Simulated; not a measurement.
## Eigenvalues along a path: ZrIr

```
Zr Ir
1.0
     3.31733    0.00000    0.00000
     0.00000    3.31733    0.00000
     0.00000    0.00000    3.31733
Zr Ir
1 1
Direct
  0.50000 0.50000 0.50000
  0.00000 0.00000 0.00000
```

The base volume is that of a database entry, with shape and atoms relaxed on PAW files at held volume, so it needn't be at zero pressure; the structure needn't be the stable phase, at rest or compressed.

All numbers are PBE results (scalar-relativistic) from the program, with a Γ-centred 11×11×11 k mesh, Fermi–Dirac smearing of 0.05 eV, no spin polarisation. Methods: LAPW: all electrons, basis error target 1 meV/atom.

Spin–orbit coupling is left out, which matters for the heavy atoms.

Path points, in fractions of the reciprocal vectors: Γ (0.000, 0.000, 0.000), X (0.000, 0.500, 0.000), M (0.500, 0.500, 0.000), R (0.500, 0.500, 0.500). The distance column jumps between branches of the path. Levels in eV from the Fermi level; bands 29 to 40, counted from the lowest band of the run. The gap is zero, the pressure -1.67 GPa.

```
# k(1/Å) point b29 b30 b31 b32 b33 b34 b35 b36 b37 b38 b39 b40
0.000 Γ -8.07 -5.24 -5.24 -2.29 -2.29 -2.29 1.37 1.37 4.26 4.26 4.26 7.30
0.135 - -7.97 -5.19 -5.16 -2.30 -2.30 -2.26 1.25 1.41 3.87 3.87 4.20 6.93
0.271 - -7.66 -5.05 -4.94 -2.33 -2.33 -2.18 0.93 1.50 3.09 3.09 4.01 6.07
0.406 - -7.18 -4.83 -4.62 -2.37 -2.37 -2.06 0.45 1.55 2.29 2.29 3.74 5.16
0.541 - -6.57 -4.55 -4.27 -2.40 -2.40 -1.91 -0.11 1.34 1.60 1.60 3.43 4.60
0.676 - -5.88 -4.22 -3.96 -2.42 -2.42 -1.77 -0.66 0.79 1.06 1.06 3.14 4.57
0.812 - -5.26 -3.94 -3.79 -2.42 -2.42 -1.66 -1.10 0.19 0.72 0.72 2.94 4.80
0.947 X -4.99 -3.81 -3.76 -2.42 -2.42 -1.62 -1.27 -0.07 0.60 0.60 2.86 4.93
1.082 - -4.98 -3.84 -3.80 -2.50 -2.40 -1.84 -1.03 -0.18 0.81 0.89 2.96 4.94
1.218 - -5.02 -4.08 -3.66 -2.71 -2.28 -2.17 -0.48 -0.33 1.19 1.53 3.21 4.94
1.353 - -5.19 -4.40 -3.27 -2.99 -2.75 -1.67 -0.42 0.19 1.53 2.30 3.54 4.91
1.488 - -5.42 -4.71 -3.27 -3.15 -2.65 -0.98 -0.46 0.87 1.69 3.08 3.89 4.81
1.623 - -5.64 -4.96 -3.50 -3.45 -1.87 -0.46 -0.23 1.47 1.55 3.76 4.17 4.64
1.759 - -5.79 -5.11 -3.65 -3.64 -1.04 -0.45 0.42 1.10 1.88 4.25 4.37 4.46
1.894 M -5.84 -5.16 -3.70 -3.70 -0.60 -0.37 0.70 0.70 2.00 4.39 4.43 4.43
2.085 - -5.75 -5.05 -3.64 -3.53 -1.20 -0.90 0.65 1.08 1.79 3.99 4.41 4.55
2.277 - -5.62 -4.75 -3.46 -3.07 -2.20 -1.92 0.45 1.30 1.42 3.01 4.36 5.05
2.468 - -5.83 -4.45 -3.19 -3.19 -2.61 -2.44 0.35 0.93 1.48 2.07 4.30 5.80
2.659 - -6.50 -4.54 -4.04 -2.88 -2.61 -1.96 0.81 0.85 1.44 1.70 4.25 6.51
2.851 - -7.29 -4.85 -4.69 -2.58 -2.43 -1.96 0.95 1.39 2.06 2.30 4.24 6.99
3.042 - -7.87 -5.13 -5.10 -2.37 -2.32 -2.19 1.23 1.37 3.48 3.49 4.25 7.23
3.233 Γ -8.07 -5.24 -5.24 -2.29 -2.29 -2.29 1.37 1.37 4.26 4.26 4.26 7.30
3.468 - -7.77 -5.05 -5.05 -2.39 -2.39 -2.12 1.28 1.28 2.88 3.86 3.86 7.74
3.702 - -6.94 -4.55 -4.55 -2.67 -2.67 -2.01 1.19 1.19 1.37 3.06 3.06 8.26
3.936 - -5.79 -3.87 -3.87 -3.06 -3.06 -2.90 1.29 1.29 1.88 2.33 2.33 8.02
4.171 - -4.54 -3.85 -3.40 -3.40 -3.19 -3.19 1.01 1.01 2.43 2.43 3.68 7.34
4.405 - -4.16 -3.53 -3.53 -3.37 -2.71 -2.71 0.33 0.33 3.28 3.28 5.37 6.27
4.639 - -3.81 -3.50 -3.50 -2.59 -2.44 -2.44 -0.27 -0.27 3.74 4.16 4.16 7.99
4.874 R -3.45 -3.45 -3.45 -2.36 -2.36 -2.36 -0.52 -0.52 2.84 4.54 4.54 9.49
5.065 - -3.67 -3.58 -3.45 -2.59 -2.57 -2.12 -0.46 -0.29 3.46 4.17 4.41 8.60
5.256 - -4.01 -3.97 -3.45 -2.95 -2.87 -1.75 -0.39 0.16 3.29 4.09 5.01 7.45
5.448 - -4.41 -4.22 -3.40 -3.31 -2.97 -1.57 -0.34 0.55 2.21 3.81 5.95 6.60
5.639 - -4.71 -4.25 -3.57 -3.28 -2.88 -1.67 -0.29 0.73 1.10 3.66 4.37 5.69
5.830 - -4.88 -4.11 -3.72 -3.03 -2.55 -1.96 -0.25 0.05 0.73 2.79 3.42 5.12
6.022 - -4.96 -3.89 -3.79 -2.67 -2.27 -2.00 -0.83 -0.18 0.65 1.37 3.04 4.95
6.213 X -4.99 -3.81 -3.76 -2.42 -2.42 -1.62 -1.27 -0.07 0.60 0.60 2.86 4.93
7.552 R -3.45 -3.45 -3.45 -2.36 -2.36 -2.36 -0.52 -0.52 2.84 4.54 4.54 9.49
7.688 - -3.53 -3.50 -3.50 -2.73 -2.22 -2.22 -0.53 -0.39 3.16 4.30 4.54 9.08
7.823 - -3.77 -3.60 -3.60 -3.47 -1.84 -1.84 -0.54 -0.25 3.74 4.01 4.51 8.23
7.958 - -4.25 -4.12 -3.67 -3.67 -1.31 -1.31 -0.55 -0.22 3.14 4.48 5.16 7.27
8.093 - -4.91 -4.50 -3.70 -3.70 -0.71 -0.71 -0.57 -0.26 2.64 4.45 6.31 6.31
8.229 - -5.42 -4.84 -3.71 -3.71 -0.58 -0.31 -0.07 -0.07 2.28 4.42 5.42 5.42
8.364 - -5.73 -5.08 -3.70 -3.70 -0.59 -0.36 0.47 0.47 2.07 4.40 4.72 4.72
8.499 M -5.84 -5.16 -3.70 -3.70 -0.60 -0.37 0.70 0.70 2.00 4.39 4.43 4.43
```

Run time: the run behind this (2 atoms in its input) needed 21 s (wall time) on one thread of AMD EPYC 9R14 (Zen 4), with a peak memory of 0.44 GiB. Launch command: `dft run input.yaml --threads 1 --pin off --max-ram 2048MiB --backend cpu --events-out ev --progress --plain --runs-dir out`. The host was shared, so the time is rough. The program was a development build.
